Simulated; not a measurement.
Level of theory: DFT PBE, scalar-relativistic, plane waves, PAW, and for the lanthanide a 4f-in-core norm-conserving potential. Settings: cutoff 660 eV, Γ-centred meshes spaced at most about 0.3 Å⁻¹, and about 0.25 Å⁻¹ or finer for metals (2π included), Gaussian smearing. No spin polarisation.

All energies are static (0 K, no zero-point motion).

Question: Order these relaxed structures of PrW₂I₂ by energy, lowest first, with the energy over the lowest of them.
A.

Space group R3m:H (No. 160). a = 4.340 Å, b = 4.340 Å, c = 30.360 Å, α = 90.00°, β = 90.00°, γ = 120.00°
```csv
atom,site,symmetry,x,y,z
Pr,3a,3m,0.0000,0.0000,0.0071
W,3a,3m,0.6667,0.3333,0.0826
W,3a,3m,0.3333,0.6667,0.0804
I,3a,3m,0.0000,0.0000,0.1423
I,3a,3m,0.3333,0.6667,0.2693
```

B.

Space group R-3m:H (No. 166). a = 3.621 Å, b = 3.621 Å, c = 34.618 Å, α = 90.00°, β = 90.00°, γ = 120.00°
| atom | site | symmetry | x | y | z |
| --- | --- | --- | --- | --- | --- |
| Pr | 3b | -3m | 0.3333 | 0.6667 | 0.1667 |
| W | 6c | 3m | 0.6667 | 0.3333 | 0.0207 |
| I | 6c | 3m | 0.0000 | 0.0000 | 0.0948 |

C.

Space group I4/mmm (No. 139). a = 3.641 Å, b = 3.641 Å, c = 25.293 Å, α = 90.00°, β = 90.00°, γ = 90.00°
```
atom  site  symmetry       x       y       z
  Pr    2a     4/mmm  0.0000  0.0000  0.0000
   W    4d      -4m2  0.0000  0.5000  0.2500
   I    4e       4mm  0.0000  0.0000  0.4211
```

Answer: A (0 meV/atom), B (116 meV/atom), C (416 meV/atom). Counting I atoms around Pr and W (those within 1.25 times the shortest such distance or 1.15 times the sum of covalent radii, 1.27 where that leaves under three; a plus sign parts nearer from farther groups; the shortest distance is added where it exceeds 1.18 times the sum of covalent radii): A has Pr 3+1, W 3; B has Pr 6, W 3; C has Pr 8, W 4 from 4.7 Å. All come from invented guesses. Even the lowest of the cells shown lies +0.13 eV/atom against the elements.

Weakly bound directions are ill-defined at this level, which has no dispersion term (R3m, I4/mmm), and this can change margins and order among such cells. Spin–orbit coupling, which can matter for I and W, is left out. In R3m, R-3m, I4/mmm an odd number of valence electrons (the lanthanide is held trivalent, its 4f shell in the core) allows no gap without spin; another valence of the lanthanide, a larger cell or a magnetic state could open one. A magnetic state wasn't ruled out in cells without spin, among them R3m, R-3m, I4/mmm. Cells relaxed within their symmetry can be saddle points. Some structure types and database cells were kept out of the candidates from the start, so a known form may be missing.

The lanthanide is trivalent by construction, without f bands, f moments or other valences. The reference runs of the other elements, and any phases without the lanthanide, used 420 eV, which shifts energies against them by under 10 meV/atom. The lanthanide's reference is the lowest of its hcp, dhcp and fcc cells.
